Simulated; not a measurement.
Structure: BO as a GaSe-type monolayer, at its r2SCAN minimum. The sheet's in-plane cell has a = 2.431 Å, b = 2.431 Å (γ = 120.0°), and its outermost atoms lie 2.90 Å apart along the normal. B is surrounded by 3 O at 1.51 Å and 1 B at 1.77 Å; O is surrounded by 3 B at 1.51 Å.

```
B O
1.0
     2.43149    0.00000    0.00000
    -1.21574    2.10573    0.00000
     0.00000    0.00000   29.46832
B O
2 2
Direct
  0.33333 0.66667 0.40328
  0.33333 0.66667 0.34328
  0.66667 0.33333 0.42251
  0.66667 0.33333 0.32405
```
Two periodic directions, a and b.

The questions ask for values computed with an electronic-structure code on this geometry. The calculation is spin-unpolarised, and the structure need not be a phase that has been made.

Q: What gap does r2SCAN give, and where are the band edges?

A: r2SCAN gives an indirect gap of 5.38 eV, from K–Γ (0.64 of the way from K) to M; the least direct gap is 6.64 eV at Γ–M (0.70 of the way from Γ).

Q: How does the gap change from r2SCAN to HSE06 (9×9×1)?

A: The HSE06 gap is indirect, 6.34 eV (K–Γ (0.64 of the way from K) to M), below the direct gap of 7.53 eV at Γ. The gap differs by +0.96 eV from r2SCAN's.

Q: Estimate the gap with PBE0 on 9×9×1.

A: The PBE0 gap is indirect, 7.12 eV (K–Γ (0.64 of the way from K) to M), below the direct gap of 8.14 eV at Γ. The gap differs by +1.74 eV from r2SCAN's.

Where an edge lies off the special points, it is a point of the mesh or the k point where a search put PBE's edge or least direct gap, reused for the other functionals, whose own edges may lie a little apart.

The meshes of the hybrids are coarse, so their gaps aren't converged to the digits shown.

PBE's own run along the path (4.84 eV) came before the search for the edges and missed one, so it isn't listed. Set aside, since their points miss a band edge that the other levels read or their mesh is too coarse: LC-ωPBE.

Wall-clock times with 4 atoms in the input: PBE band structure, 4.3 s on 2 threads; r2SCAN single point, 7.6 s on 2 threads; r2SCAN relaxation, 14 s on one NVIDIA H100 GPU, with 2 threads; PBE relaxation, 25 s on one NVIDIA H100 GPU, with 2 threads; PBE0 single point, 57 s on one NVIDIA H100 GPU, with 2 threads; HSE06 single point, 68 s on one NVIDIA H100 GPU, with 2 threads. They ran on 2 threads of AMD EPYC 7R13 (Zen 3), plus one NVIDIA H100 GPU for 4 of the runs. Each time covers all that its run computed. The hosts were shared with other jobs. The program was a development build.
